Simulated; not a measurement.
All numbers below come from DFT PBE, scalar-relativistic, plane waves, PAW. All cells share a 420 eV cutoff and Γ-centred k meshes spaced about 0.3 Å⁻¹ or finer (0.25 for metals, 2π included). No spin polarisation.

Relaxed structures of Hf2Pd2Se2Br2O3, with energies over the first row. Coordination counts Br, O or Se atoms around Hf and Pd (for each partner element, those within 1.25 times its shortest distance or 1.15 times the sum of covalent radii, where it is the nearest in units of that sum or under 1.3; a plus sign parts groups by distance over the sum of covalent radii; a slash parts the counts of unlike sites).

```json
{"#": "1", "form": "Cm", "sites": "Hf 2a, 2a; Pd 2a, 2a; Se 2a, 2a; Br 2a, 2a; O 2a, 2a, 2a", "V (Å³/atom)": "30.0", "coordination": "Hf 6, Pd 2+2/4", "ΔE (meV/atom)": "0"}
{"#": "2", "form": "P1", "sites": "Hf 1a, 1a; Pd 1a, 1a; Se 1a, 1a; Br 1a, 1a; O 1a, 1a, 1a", "V (Å³/atom)": "20.4", "coordination": "Hf 6, Pd 4/5", "ΔE (meV/atom)": "146"}
```

A further structure, relaxed alike:

```yaml
crystal:
  lattice:
    - [3.75703, -3.97583, 0.00000]
    - [3.75703, 3.97583, 0.00000]
    - [-0.71158, 0.00000, 8.60092]
  atoms:
    - { symbol: Hf, position: [0.84148, 0.36740, 0.68523] }
    - { symbol: Hf, position: [0.36740, 0.84148, 0.68523] }
    - { symbol: Pd, position: [0.15564, 0.15564, 0.17251] }
    - { symbol: Pd, position: [0.81759, 0.81759, 0.28132] }
    - { symbol: Se, position: [0.10703, 0.10703, 0.88050] }
    - { symbol: Se, position: [0.09017, 0.09017, 0.44531] }
    - { symbol: Br, position: [0.62418, 0.19150, 0.18839] }
    - { symbol: Br, position: [0.19150, 0.62418, 0.18839] }
    - { symbol: O, position: [0.61026, 0.61026, 0.74962] }
    - { symbol: O, position: [0.09837, 0.59638, 0.61175] }
    - { symbol: O, position: [0.59638, 0.09837, 0.61175] }
```

**Question.** Where does it fall in the ranking, and at what energy?

**Answer.** It is the highest, 209 meV/atom above row 1, with space group Cm (No. 8) and 23.4 Å³/atom. Counting Br, O or Se atoms around Hf and Pd, this cell has Hf 5, Pd 3/4+2 and row 1 has Hf 6, Pd 2+2/4. Hf has 3 O at 1.96–1.99 Å, 1 Se at 2.68 Å and 1 Se at 2.94 Å; Pd on its first site is surrounded by 2 Se at 2.44–2.52 Å, 2 Br at 2.55 Å, 1 Pd at 2.78 Å and 2 Br at 2.94 Å; around Se on its first site lie 1 Pd at 2.52 Å and 2 Hf at 2.68 Å; Br has 2 Pd at 2.51–2.55 Å and 1 Pd at 2.94 Å; O on a site of symmetry m is surrounded by 2 Hf at 1.96 Å; 3 more sites not described.

No dispersion correction is applied, so the spacing and binding between layers, chains or molecules are poorly described (Cm at 30.0 Å³/atom), and this can change margins and order among such cells. Spin–orbit coupling, which can matter for Hf, is left out. Trial moments fell under 0.15 μB along the way in Cm; another start might hold them. With atoms moved at random, row 1 came back. Row 2 and the further cell had no clear such test and can be saddle points.

Wall time of the runs with 11 atoms in the input, where recorded: PBE single point (2 runs), 15 s each; PBE cell relaxation (3 runs), 22 to 52 s each. They ran on 5 threads of AMD EPYC 9R45 (Zen 5). Launch command: `dft run input.yaml --threads 5 --pin off --max-ram 17920MiB --backend cpu --events-out ev --progress --plain --runs-dir out`. Each time covers all that its run computed. The hosts were shared, and the program was a development build.
